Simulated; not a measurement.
The calculation used DFT PBE, scalar-relativistic, plane waves, PAW. Settings: cutoff 420 eV, Γ-centred meshes spaced at most about 0.3 Å⁻¹, and about 0.25 Å⁻¹ or finer for metals (2π included), Gaussian smearing. No spin polarisation.

These are static total energies at zero pressure.

Compare these two cells of Zn₃GeO, each relaxed at this level.

A.

```
Zn Ge O
1.0
     5.24209    0.00000    0.00000
    -2.62104    4.53978    0.00000
     0.00000    0.00000    3.86961
Zn Ge O
3 1 1
Cartesian
  2.6210 0.0000 1.9348
  -1.3105 2.2699 1.9348
  1.3105 2.2699 1.9348
  0.0000 0.0000 1.9348
  0.0000 0.0000 0.0000
```

B.

```
Zn Ge O
1.0
     4.23011    0.00000    0.00000
     0.00000    4.23011    0.00000
     0.00000    0.00000    4.23011
Zn Ge O
3 1 1
Direct
  0.50000 0.50000 0.00000
  0.50000 0.00000 0.50000
  0.00000 0.50000 0.50000
  0.00000 0.00000 0.00000
  0.50000 0.50000 0.50000
```

Task: Which form is favoured at zero pressure, and by what margin per atom?

Result: B is lower, by 46 meV/atom. A has space group P6/mmm (No. 191), 18.4 Å³/atom and no gap on its mesh; B has the antiperovskite type, space group Pm-3m (No. 221), 15.1 Å³/atom and no gap. Counting Ge or Zn atoms around O (for each partner element, those within 1.25 times its shortest distance or 1.15 times the sum of covalent radii, where it is the nearest in units of that sum or under 1.3), A has O 2 and B has O 6. The denser one is the lower, and pressure would at first widen the difference. Both come from invented guesses. The lowest form computed isn't among them: it has space group P4/mmm (No. 123), 15.4 Å³/atom and lies 87 meV/atom below the best shown.

The zero gap of Pm-3m may come from the functional, which often closes small gaps. Cells relaxed within their symmetry can be saddle points. Some types were kept out of the candidates beforehand, so the set may lack a known form.
